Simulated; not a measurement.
Will it converge? ZnNi

ZnNi is taken as a thin unrelaxed slab with vacuum, 4 atoms in the cell.

```yaml
crystal:
  lattice:
    - [3.89744, 0.00000, 0.00000]
    - [-0.02647, 4.00829, 0.00000]
    - [0.00000, 0.00000, 16.89079]
  atoms:
    - { symbol: Zn, position: [0.37229, 0.83603, 0.12383] }
    - { symbol: Zn, position: [0.85878, 0.38314, 0.29341] }
    - { symbol: Ni, position: [0.87328, 0.89551, 0.03711] }
    - { symbol: Ni, position: [0.31721, 0.35625, 0.21349] }
```

Numbers behind element symbols give the atom's place in this list.

The calculation used DFT, PBE, PAW, plane waves, scalar-relativistic.

* Plane-wave cutoff: 420 eV
* k-point mesh: 7×6×1 (Γ-centred)
* Occupations: Gaussian smearing, 0.1 eV
* Spin: collinear, starting moments Ni3 2.00, Ni4 2.00 μB

Moments by site are taken inside atomic spheres; the rest lies between them.

The starting density is a sum of atomic densities. β is the mixing step of the charge; the magnetisation has a step of its own, which the program sets unless it is named.

Only one magnetic start was run, with no search, so the state need not be the lowest.

Default run: converged in 25 iterations, magnetic with very unequal moments on like atoms, site moments Ni3 0.53, Ni4 -0.03 μB, total 0.47 μB per cell. The search for lower states is off, and runs that name a mixer don't switch to direct minimisation.

(1) Outcome with 0 bands beyond the filled ones (limit 60 iterations)?

(2) Outcome with fixed occupations (limit 60 iterations)?

(3) What happens with linear mixing, β 0.2, no preconditioner (limit 60 iterations)?

## Answers

(1) Input refused. inconsistent input (scf.n_extra_bands): n_bands = 30 cannot host the net starting moment |Σ_I m_I| = 4.0000 μB: with N_el = 60 the majority spin channel must hold (N_el + |M|)/2 = 32.0000 electrons at no more than one per band — at least 32 bands (30 bands cap the reachable moment at 2·n_bands − N_el = 0.0000 μB) [...]

(2) Input refused. inconsistent input (scf.occupations.method, magnetization): a σ = 0 step fill (method: fixed, or a smearing width below the step floor) with no hard lock on the total moment puts the same N_el/2 bands in each spin channel, which gives a total moment of zero, but the starting moments sum to +4.0000 μB; [...]

(3) Cut off at the time limit after 42 iterations. The residual grows instead of falling: it starts at 4.6e+01 eV and lies around 6e+03 eV in the last third of the run, so the iteration is unstable (each step overshoots).
